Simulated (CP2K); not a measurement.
RuN:

```xyz
2
Lattice="3.4612 0.0000 0.0000 1.7306 2.9975 0.0000 1.7306 0.9992 2.8261" Properties=species:S:1:pos:R:3 pbc="T T T"
Ru    0.0000    0.0000    0.0000
N     1.7306    0.9992    0.7065
```

The cell comes from a database or a generator and needn't be the stable form of this composition.

Base run:

| Item | Value |
| --- | --- |
| Program | CP2K 2026.2 |
| Functional | PBEsol |
| Potentials or basis | POTENTIAL_UZH Ru GTH-PBE-q16, N GTH-PBE-q5; TZVP-MOLOPT-PBE-GTH basis |
| Density cutoff | 9184 eV |
| k mesh | 9 × 9 × 9 |
| Occupations | fermi-dirac, width 0.05 eV |
| Spin | no spin polarisation |

Its results: band gap on the k mesh none (metal or under the smearing width); pressure -39.4 GPa.

Task: The run is repeated on the same cell with these changes: functional from PBEsol to PW91. What comes out?

Result: Band gap on the k mesh none (metal or under the smearing width); pressure -33.4 GPa.

PW91 binds less tightly than PBEsol, so the same cell stands under more pressure.

Caveats: the pressure on the cell as given is tens of GPa; the potentials were made for another functional, which shifts forces and pressure; the basis of atomic orbitals isn't converged, which shifts pressures, moduli and gaps.

Time and hardware: two timed runs behind this (inputs of 2 atoms) took 56 s of wall time each, on one thread of Arm Neoverse V1. Launch command: `OMP_NUM_THREADS=1 cp2k.psmp -i run_charges.inp -o run_charges.out`. The hosts were shared with other jobs, which can slow a run.
